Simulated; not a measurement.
CuF built on the zincblende prototype, relaxed with r2SCAN in a plane-wave code. It is cubic, F-43m (No. 216); a = 4.780 Å in the conventional setting, 13.65 Å³ an atom. Cu has 4 F at 2.07 Å; F has 4 Cu at 2.07 Å.

The axes x, y and z are those of this cell:
```xyz
2
Lattice="0.0000 2.3899 2.3899 2.3899 0.0000 2.3899 2.3899 2.3899 0.0000" Properties=species:S:1:pos:R:3 pbc="T T T"
Cu    0.0000    0.0000    0.0000
F     1.1950    1.1950    1.1950
```

Unstrained: The HSE06 gap is direct at Γ: 0.387 eV. Meshes: HSE06 6×6×6. Strains are changes of length per length. After each strain the atoms were relaxed again with r2SCAN within the symmetry that the strain leaves, so tilts or polar shifts that break it weren't tested; points keep the names that they have in the unstrained zone. These are computed values for a spin-unpolarised cell that may be hypothetical; none is a measurement.

Problem. Estimate what epitaxial +1.79 % in the xy plane, free normal strain -4.47 % does to the gap.

Solution. HSE06: the gap goes from 0.387 to 0.327 eV (-0.060 eV); with HSE06 the top three valence levels at Γ, degenerate before, become 1+2 from the top over 106 meV.

Problem. Estimate what isotropic +4.52 % on every length does to the gap.

Solution. HSE06: the gap goes from 0.387 to 0.627 eV (+0.240 eV).

Problem. Estimate what uniaxial +2.56 % along x, other directions held does to the gap.

Solution. HSE06: the gap goes from 0.387 to 0.421 eV (+0.034 eV); with HSE06 the top three valence levels at Γ, degenerate before, become 2+1 from the top over 44 meV.

The meshes of the hybrids are coarse, so their gaps aren't converged to the digits shown.

The splittings at Γ are without spin-orbit coupling, which regroups them where it is of like size or larger.

Cost: 4 timed runs behind this (HSE06 single point; inputs of 2 atoms) took 56 s to 2.8 min of wall time each, on 2 to 4 threads (processor not recorded). Launch command of the longest: `dft run input.yaml --threads 2 --pin off --max-ram 2211MiB --backend cpu --events-out ev --progress --plain --runs-dir out`. The program was a development build.
